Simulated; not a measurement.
# Boron, omega (AlB2-type) under BLYP: structure, energy and stiffness, part 2 of 2

Aim: take boron in the omega (AlB2-type) structure, relax it, solve it on a dense k-mesh, then scale the cell to 7 volumes from 88 to 112 % of the relaxed one and try a fit of the equation of state. Spin polarisation is left out. The k-meshes are 11×11×15 for the relaxation; 17×17×14 for the dense run; 14×14×12 for the volumes.

DFT, BLYP, plane waves (420 eV) with PAW, scalar-relativistic. Earlier steps stand in the parts before.

**4. The cell scaled to 88 % of its volume**

File input.yaml:

```yaml
crystal:
  lattice:
    - [2.7657153566, 0.0, 0.0]
    - [-1.3828576783, 2.3951797584, 0.0]
    - [0.0, 0.0, 2.778274051]
  atoms:
    - { symbol: B, position: [1.0, 1.0, 0.0] }
    - { symbol: B, position: [0.3333333333, 0.6666666667, 0.5] }
    - { symbol: B, position: [0.6666666667, 0.3333333333, 0.5] }
hamiltonian:
  xc: blyp
  pseudopotentials:
    kind: paw
    paw:
      B: "pseudopotentials/B.paw"
basis:
  ecutwfc: 420
  fft_grid_basis: typed
kpoints:
  mp_grid: { grid: [14, 14, 12], shift: [0, 0, 0] }
magnetization:
  spin_polarized: false
scf:
  occupations: { method: fermi_dirac, width: 0.1 }
  lower_state_search: "off"
output:
  stress: true
```

Standard output, shortened:

```text
Warning: RAYON_NUM_THREADS=2 ignored (pool sized by the plan → 2); use --threads N
[...]
Pseudopotentials: kind: paw
Pseudopotential: B, paw, valence charge 3, recommended cutoff 420 eV (normal), <dir>
Functional definition: BLYP
[...]
Crystal: 3 atoms, lattice volume = 18.404 Å³
Basis set: ecut = 420 eV, 393 PW (Γ), exchange–correlation on 40×40×40 points (8 copies of the dense FFT grid, shifted against one another)
Bands: 9, of which v1, the nominal top of the filled ones, is band 5 counted from 1 (4 counted from 0)
Symmetry: 24 space group operations
Space group: P6/mmm (ITA 191), of the structure as read, at distance tolerance 2.6e-5 Å
k-points: 168 of 2352
[...]
SCF iter   1: F=—  HF=-465.193028 eV  |F-HF|=—  |Δ(HF+E_count)|=         —  Δρ=1.70e-2  dr2=3.94e-2  ethr=1.77e-3  ⟨swp⟩=4.7  Hψ=9359  notcnv=0
[...]
SCF iter   6: F=-465.184235 eV  HF=-465.184235 eV  |F-HF|=9.31e-11  |Δ(HF+E_count)|=  8.85e-10  Δρ=1.09e-6  dr2=2.53e-10  ethr=1.88e-10  ⟨swp⟩=1.2  Hψ=4499  notcnv=0
[...]
SCF converged after 6 iterations
Free energy (F): -465.184235 eV
[...]
E sigma→0 (E₀):  -465.177352 eV
Entropy (-TS):   -0.013766 eV (-4.589 meV/atom)
Fermi energy:    13.122742 eV
[...]
--- Stress (GPa, compression-positive) ---
       39.067971      -0.000000       0.000000
       -0.000000      39.067971       0.000000
        0.000000       0.000000      18.606752
  P = ⅓ Tr σ = 32.2476 GPa (322.476 kbar)
```

Wall time 0.82 s (2 threads of an Arm CPU, shared host); peak memory 0.29 GiB.

**5. The cell scaled to 92 % of its volume**

input.yaml: that of step 4 with these lines changed.

```diff
@@ -2,5 +2,5 @@
   lattice:
-    - [2.7657153566, 0.0, 0.0]
-    - [-1.3828576783, 2.3951797584, 0.0]
-    - [0.0, 0.0, 2.778274051]
+    - [2.807000777, 0.0, 0.0]
+    - [-1.4035003885, 2.4309339813, 0.0]
+    - [0.0, 0.0, 2.8197469423]
   atoms:
```

Standard output, shortened:

```text
Warning: RAYON_NUM_THREADS=2 ignored (pool sized by the plan → 2); use --threads N
[...]
Pseudopotentials: kind: paw
Pseudopotential: B, paw, valence charge 3, recommended cutoff 420 eV (normal), <dir>
Functional definition: BLYP
[...]
Crystal: 3 atoms, lattice volume = 19.241 Å³
Basis set: ecut = 420 eV, 393 PW (Γ), exchange–correlation on 40×40×40 points (8 copies of the dense FFT grid, shifted against one another)
Bands: 9, of which v1, the nominal top of the filled ones, is band 5 counted from 1 (4 counted from 0)
Symmetry: 24 space group operations
Space group: P6/mmm (ITA 191), of the structure as read, at distance tolerance 2.7e-5 Å
k-points: 168 of 2352
[...]
SCF iter   1: F=—  HF=-465.328858 eV  |F-HF|=—  |Δ(HF+E_count)|=         —  Δρ=1.66e-2  dr2=4.36e-2  ethr=1.77e-3  ⟨swp⟩=4.8  Hψ=9331  notcnv=0
[...]
SCF iter   6: F=-465.317842 eV  HF=-465.317842 eV  |F-HF|=9.09e-11  |Δ(HF+E_count)|=   2.86e-9  Δρ=1.04e-6  dr2=2.48e-10  ethr=1.83e-10  ⟨swp⟩=1.3  Hψ=4539  notcnv=0
[...]
SCF converged after 6 iterations
Free energy (F): -465.317842 eV
[...]
E sigma→0 (E₀):  -465.310739 eV
Entropy (-TS):   -0.014206 eV (-4.735 meV/atom)
Fermi energy:    12.460996 eV
[...]
--- Stress (GPa, compression-positive) ---
       23.626034      -0.000000       0.000000
       -0.000000      23.626034       0.000000
        0.000000       0.000000      10.781320
  P = ⅓ Tr σ = 19.3445 GPa (193.445 kbar)
```

Wall time 0.85 s (2 threads of an Arm CPU, shared host); peak memory 0.29 GiB.

**6. The cell scaled to 96 % of its volume**

input.yaml: that of step 5 with these lines changed.

```diff
@@ -2,5 +2,5 @@
   lattice:
-    - [2.807000777, 0.0, 0.0]
-    - [-1.4035003885, 2.4309339813, 0.0]
-    - [0.0, 0.0, 2.8197469423]
+    - [2.8471062065, 0.0, 0.0]
+    - [-1.4235531033, 2.4656663021, 0.0]
+    - [0.0, 0.0, 2.8600344845]
   atoms:
```

Standard output, shortened:

```text
Warning: RAYON_NUM_THREADS=2 ignored (pool sized by the plan → 2); use --threads N
[...]
Pseudopotentials: kind: paw
Pseudopotential: B, paw, valence charge 3, recommended cutoff 420 eV (normal), <dir>
Functional definition: BLYP
[...]
Crystal: 3 atoms, lattice volume = 20.077 Å³
Basis set: ecut = 420 eV, 405 PW (Γ), exchange–correlation on 40×40×40 points (8 copies of the dense FFT grid, shifted against one another)
Bands: 9, of which v1, the nominal top of the filled ones, is band 5 counted from 1 (4 counted from 0)
Symmetry: 24 space group operations
Space group: P6/mmm (ITA 191), of the structure as read, at distance tolerance 2.7e-5 Å
k-points: 168 of 2352
[...]
SCF iter   1: F=—  HF=-465.402729 eV  |F-HF|=—  |Δ(HF+E_count)|=         —  Δρ=1.61e-2  dr2=4.58e-2  ethr=1.77e-3  ⟨swp⟩=4.7  Hψ=9256  notcnv=0
[...]
SCF iter   6: F=-465.390237 eV  HF=-465.390237 eV  |F-HF|=7.84e-11  |Δ(HF+E_count)|=   4.15e-9  Δρ=9.65e-7  dr2=2.21e-10  ethr=1.50e-10  ⟨swp⟩=1.3  Hψ=4571  notcnv=0
[...]
SCF converged after 6 iterations
Free energy (F): -465.390237 eV
[...]
E sigma→0 (E₀):  -465.382895 eV
Entropy (-TS):   -0.014684 eV (-4.895 meV/atom)
Fermi energy:    11.847576 eV
[...]
--- Stress (GPa, compression-positive) ---
       10.867797      -0.000000       0.000000
       -0.000000      10.867797       0.000000
        0.000000       0.000000       4.481137
  P = ⅓ Tr σ = 8.7389 GPa (87.389 kbar)
```

It took 0.85 s on 2 threads of an Arm CPU, shared host; peak memory 0.29 GiB.

**7. The cell scaled to 100 % of its volume**

input.yaml: that of step 6 with these lines changed.

```diff
@@ -2,5 +2,5 @@
   lattice:
-    - [2.8471062065, 0.0, 0.0]
-    - [-1.4235531033, 2.4656663021, 0.0]
-    - [0.0, 0.0, 2.8600344845]
+    - [2.8861125085, 0.0, 0.0]
+    - [-1.4430562542, 2.4994467505, 0.0]
+    - [0.0, 0.0, 2.8992179082]
   atoms:
```

Standard output, shortened:

```text
Warning: RAYON_NUM_THREADS=2 ignored (pool sized by the plan → 2); use --threads N
[...]
Pseudopotentials: kind: paw
Pseudopotential: B, paw, valence charge 3, recommended cutoff 420 eV (normal), <dir>
Functional definition: BLYP
[...]
Crystal: 3 atoms, lattice volume = 20.914 Å³
Basis set: ecut = 420 eV, 405 PW (Γ), exchange–correlation on 40×40×40 points (8 copies of the dense FFT grid, shifted against one another)
Bands: 9, of which v1, the nominal top of the filled ones, is band 5 counted from 1 (4 counted from 0)
Symmetry: 24 space group operations
Space group: P6/mmm (ITA 191), of the structure as read, at distance tolerance 2.8e-5 Å
k-points: 168 of 2352
[...]
SCF iter   1: F=—  HF=-465.425629 eV  |F-HF|=—  |Δ(HF+E_count)|=         —  Δρ=1.54e-2  dr2=4.62e-2  ethr=1.77e-3  ⟨swp⟩=4.7  Hψ=9213  notcnv=0
[...]
SCF iter   6: F=-465.412370 eV  HF=-465.412370 eV  |F-HF|=5.97e-11  |Δ(HF+E_count)|=   4.48e-9  Δρ=8.09e-7  dr2=1.66e-10  ethr=1.14e-10  ⟨swp⟩=1.3  Hψ=4622  notcnv=0
[...]
SCF converged after 6 iterations
Free energy (F): -465.412370 eV
[...]
E sigma→0 (E₀):  -465.404795 eV
Entropy (-TS):   -0.015150 eV (-5.050 meV/atom)
Fermi energy:    11.276774 eV
[...]
--- Stress (GPa, compression-positive) ---
        0.321094       0.000000       0.000000
       -0.000000       0.321094       0.000000
        0.000000       0.000000      -0.587738
  P = ⅓ Tr σ = 0.0181 GPa (0.181 kbar)
```

It took 0.85 s on 2 threads of an Arm CPU, shared host; peak memory 0.29 GiB.

**8. The cell scaled to 104 % of its volume**

input.yaml: that of step 7 with these lines changed.

```diff
@@ -2,5 +2,5 @@
   lattice:
-    - [2.8861125085, 0.0, 0.0]
-    - [-1.4430562542, 2.4994467505, 0.0]
-    - [0.0, 0.0, 2.8992179082]
+    - [2.9240920285, 0.0, 0.0]
+    - [-1.4620460142, 2.5323379797, 0.0]
+    - [0.0, 0.0, 2.9373698874]
   atoms:
@@ -27 +27,5 @@
   stress: true
+  write_density: true
+  write_potential: true
+  elf: true
+  volumetric_format: npy
```

Standard output, shortened:

```text
Warning: RAYON_NUM_THREADS=2 ignored (pool sized by the plan → 2); use --threads N
[...]
Pseudopotentials: kind: paw
Pseudopotential: B, paw, valence charge 3, recommended cutoff 420 eV (normal), <dir>
Functional definition: BLYP
[...]
Crystal: 3 atoms, lattice volume = 21.751 Å³
Basis set: ecut = 420 eV, 405 PW (Γ), exchange–correlation on 40×40×40 points (8 copies of the dense FFT grid, shifted against one another)
Bands: 9, of which v1, the nominal top of the filled ones, is band 5 counted from 1 (4 counted from 0)
Symmetry: 24 space group operations
Space group: P6/mmm (ITA 191), of the structure as read, at distance tolerance 2.8e-5 Å
k-points: 168 of 2352
[...]
SCF iter   1: F=—  HF=-465.406862 eV  |F-HF|=—  |Δ(HF+E_count)|=         —  Δρ=1.47e-2  dr2=4.57e-2  ethr=1.77e-3  ⟨swp⟩=4.7  Hψ=9232  notcnv=0
[...]
SCF iter   6: F=-465.393166 eV  HF=-465.393166 eV  |F-HF|=3.87e-12  |Δ(HF+E_count)|=   4.41e-9  Δρ=3.66e-7  dr2=2.69e-11  ethr=8.72e-11  ⟨swp⟩=4.7  Hψ=7192  notcnv=0
[...]
SCF converged after 6 iterations
Free energy (F): -465.393166 eV
[...]
E sigma→0 (E₀):  -465.385383 eV
Entropy (-TS):   -0.015566 eV (-5.189 meV/atom)
Fermi energy:    10.743632 eV
[...]
--- Stress (GPa, compression-positive) ---
       -8.392153       0.000000       0.000000
       -0.000000      -8.392153       0.000000
        0.000000       0.000000      -4.658907
  P = ⅓ Tr σ = -7.1477 GPa (-71.477 kbar)
--- Band table (eV; the first three rows and the last of 168) ---
  k-point 0: bands = ["-5.0840", "6.7056", "9.8665", "9.8665", "11.9072", "11.9072", "12.0843", "20.0631", "20.6950"]
[...]
```

It took 1.2 s on 2 threads of an Arm CPU, shared host; peak memory 0.3 GiB.

Density in a lattice plane of the grid's cell (edges 2.92 and 2.92 Å, at 0.500 of the third edge), which holds B.

Ten even steps from '0' (0.14 e/Å³) to '9' (0.93 e/Å³):
```
000112356899997643210000
001123467899987543210000
011234678999886543211000
122346778878776543211111
234567765556776543222222
456777643357776644333333
667887532468887655444445
789987544689998766666667
999987667899999887777888
999987778999999987778999
988877778899999876678999
776666666789998644578998
654444455678886423578876
433333344667775334677765
222222234567765556776543
111111234567787887764322
000011234568899987643211
000001234578999876432110
000001234679999865321100
000011245689998654211000
```
Columns run along the first of these edges and rows up along the second, over one cell in 24 and 20 even steps from the bottom left corner. Atoms in the plane (fractional): B at (0.33, 0.67), B at (0.67, 0.33).

ELF in the same plane.

Ten even steps from ' ' (0.01) to '@' (0.91):
```
      ..::==++##%%@@@@@@@@@@%%%%**++--::..      
  ....::--++**####%%%%%%%%%%##****==--::..      
..::::--==++++******************++==--::........
::--==++++++====--::::--====++++++==--::::..::::
==++****++==::..      ..--==++****++==--------==
**######++--..        ::==**######**++======++++
%%%%%%##++::        ..--**##%%%%%%##**++++++**##
@@@@%%##++::      ..--##%%@@@@@@%%##**++****%%%%
@@@@@@##++::....::==##%%@@@@@@%%##**++==**##%%@@
@@@@@@##++------++##%%@@@@@@%%##++------++##@@@@
@@@@%%##**==++**##%%@@@@@@%%##==::....::++##@@@@
@@%%%%****++**##%%@@@@@@%%##--..      ::++##%%@@
%%##**++++++**##%%%%%%##**--..        ::++##%%%%
**++++======++**######**==::        ..--++######
====--------==++****++==--..      ..::==++****++
::::::..::::--==++++++====--::::--====++++++==--
..........::--==++******************++++==--::::
        ..::--==****##%%%%%%%%%%####**++--::....
        ..::--++**%%%%@@@@@@@@@@%%##++==::..    
      ....--==**##%%@@@@@@@@@@%%##**==--....    
```
Columns run along the first of these edges and rows up along the second, over one cell in 24 and 20 even steps from the bottom left corner. Atoms in the plane (fractional): B at (0.33, 0.67), B at (0.67, 0.33).

Both are smooth fields of the valence electrons: close to the nuclei they are not physical.

The highest ELF values outside the cores: 0.91 on the B–B line, 0.9 Å from B; 0.69 in the shell around B, 0.7 Å from B.

**9. The cell scaled to 108 % of its volume**

input.yaml: that of step 8 with these lines changed.

```diff
@@ -2,5 +2,5 @@
   lattice:
-    - [2.9240920285, 0.0, 0.0]
-    - [-1.4620460142, 2.5323379797, 0.0]
-    - [0.0, 0.0, 2.9373698874]
+    - [2.9611097814, 0.0, 0.0]
+    - [-1.4805548907, 2.5643962941, 0.0]
+    - [0.0, 0.0, 2.9745557323]
   atoms:
```

Standard output, shortened:

```text
Warning: RAYON_NUM_THREADS=2 ignored (pool sized by the plan → 2); use --threads N
[...]
Pseudopotentials: kind: paw
Pseudopotential: B, paw, valence charge 3, recommended cutoff 420 eV (normal), <dir>
Functional definition: BLYP
[...]
Crystal: 3 atoms, lattice volume = 22.587 Å³
Basis set: ecut = 420 eV, 405 PW (Γ), exchange–correlation on 40×40×40 points (8 copies of the dense FFT grid, shifted against one another)
Bands: 9, of which v1, the nominal top of the filled ones, is band 5 counted from 1 (4 counted from 0)
Symmetry: 24 space group operations
Space group: P6/mmm (ITA 191), of the structure as read, at distance tolerance 2.8e-5 Å
k-points: 168 of 2352
[...]
SCF iter   1: F=—  HF=-465.353811 eV  |F-HF|=—  |Δ(HF+E_count)|=         —  Δρ=1.41e-2  dr2=4.45e-2  ethr=1.77e-3  ⟨swp⟩=4.7  Hψ=9193  notcnv=0
[...]
SCF iter   6: F=-465.339975 eV  HF=-465.339975 eV  |F-HF|=1.02e-11  |Δ(HF+E_count)|=   4.02e-9  Δρ=4.78e-7  dr2=4.52e-11  ethr=8.03e-11  ⟨swp⟩=4.8  Hψ=7196  notcnv=0
[...]
SCF converged after 6 iterations
Free energy (F): -465.339975 eV
[...]
E sigma→0 (E₀):  -465.332017 eV
Entropy (-TS):   -0.015917 eV (-5.306 meV/atom)
Fermi energy:    10.244110 eV
[...]
--- Stress (GPa, compression-positive) ---
      -15.582739      -0.000000       0.000000
       -0.000000     -15.582739       0.000000
        0.000000       0.000000      -7.925612
  P = ⅓ Tr σ = -13.0304 GPa (-130.304 kbar)
--- Band table (eV; the first three rows and the last of 168) ---
  k-point 0: bands = ["-5.2181", "6.3677", "9.4037", "9.4037", "11.3358", "11.4140", "11.4140", "19.1479", "19.8635"]
[...]
```

Wall time 1.2 s (2 threads of an Arm CPU, shared host); peak memory 0.3 GiB.

**10. The cell scaled to 112 % of its volume**

input.yaml: that of step 9 with these lines changed.

```diff
@@ -2,5 +2,5 @@
   lattice:
-    - [2.9611097814, 0.0, 0.0]
-    - [-1.4805548907, 2.5643962941, 0.0]
-    - [0.0, 0.0, 2.9745557323]
+    - [2.9972244355, 0.0, 0.0]
+    - [-1.4986122178, 2.595672502, 0.0]
+    - [0.0, 0.0, 3.0108343776]
   atoms:
@@ -27,5 +27 @@
   stress: true
-  write_density: true
-  write_potential: true
-  elf: true
-  volumetric_format: npy
```

Standard output, shortened:

```text
Warning: RAYON_NUM_THREADS=2 ignored (pool sized by the plan → 2); use --threads N
[...]
Pseudopotentials: kind: paw
Pseudopotential: B, paw, valence charge 3, recommended cutoff 420 eV (normal), <dir>
Functional definition: BLYP
[...]
Crystal: 3 atoms, lattice volume = 23.424 Å³
Basis set: ecut = 420 eV, 419 PW (Γ), exchange–correlation on 48×48×48 points (8 copies of the dense FFT grid, shifted against one another)
Bands: 9, of which v1, the nominal top of the filled ones, is band 5 counted from 1 (4 counted from 0)
Symmetry: 24 space group operations
Space group: P6/mmm (ITA 191), of the structure as read, at distance tolerance 2.9e-5 Å
k-points: 168 of 2352
[...]
SCF iter   1: F=—  HF=-465.272760 eV  |F-HF|=—  |Δ(HF+E_count)|=         —  Δρ=1.34e-2  dr2=4.31e-2  ethr=1.77e-3  ⟨swp⟩=4.8  Hψ=9184  notcnv=0
[...]
SCF iter   6: F=-465.258941 eV  HF=-465.258941 eV  |F-HF|=4.21e-11  |Δ(HF+E_count)|=   3.70e-9  Δρ=7.57e-7  dr2=1.35e-10  ethr=9.18e-11  ⟨swp⟩=1.5  Hψ=4603  notcnv=0
[...]
SCF converged after 6 iterations
Free energy (F): -465.258941 eV
[...]
E sigma→0 (E₀):  -465.250820 eV
Entropy (-TS):   -0.016241 eV (-5.414 meV/atom)
Fermi energy:    9.774701 eV
[...]
--- Stress (GPa, compression-positive) ---
      -21.501734       0.000000       0.000000
        0.000000     -21.501734       0.000000
        0.000000       0.000000     -10.543584
  P = ⅓ Tr σ = -17.8490 GPa (-178.490 kbar)
```

It took 0.96 s on 2 threads of an Arm CPU, shared host; peak memory 0.3 GiB.

**11. The equation of state**

The cell was scaled evenly, with its shape and the fractional positions fixed.

| V (Å³/atom) | E − E₀ (meV/atom) | P from the stress (GPa) | P from the fit (GPa) |
| --- | --- | --- | --- |
| 6.135 | 75.8 | 32.25 | 32.26 |
| 6.414 | 31.3 | 19.34 | 19.29 |
| 6.692 | 7.3 | 8.74 | 8.68 |
| 6.971 | 0.0 | 0.02 | -0.02 |
| 7.250 | 6.5 | -7.15 | -7.17 |
| 7.529 | 24.2 | -13.03 | -13.06 |
| 7.808 | 51.3 | -17.85 | -17.91 |

A third-order Birch-Murnaghan fit gives V₀ = 6.971 Å³/atom, B₀ = 197 GPa and B₀′ = 3.9; it misses no point by more than 0.02 meV/atom.

**12. Results**

The summary covers parts 1 to 2.

| quantity | value |
| --- | --- |
| space group (spins left aside) | P6/mmm (No. 191) |
| conventional cell | a = 2.886 Å, c = 2.899 Å (c/a = 1.005) |
| volume | 6.971 Å³/atom |
| shortest distance | 1.666 Å |
| gap on the mesh | none (levels filled in part) |
| relative to alpha-rhombohedral (B12) | +1146 meV/atom |
| V₀, B₀, B₀′ | 6.971 Å³/atom, 197 GPa, 3.9 |

From the guessed start the volume grew by 6.4 % in 19 steps. It lies 1146 meV/atom above the element's reference form at the same level (alpha-rhombohedral (B12), from a run of its own). No gap shows: it is a metal or semimetal at this level. The fitted modulus is 197 GPa; letting shape and positions relax at each volume could only lower it. Relaxation kept the symmetry; phonons were not checked.
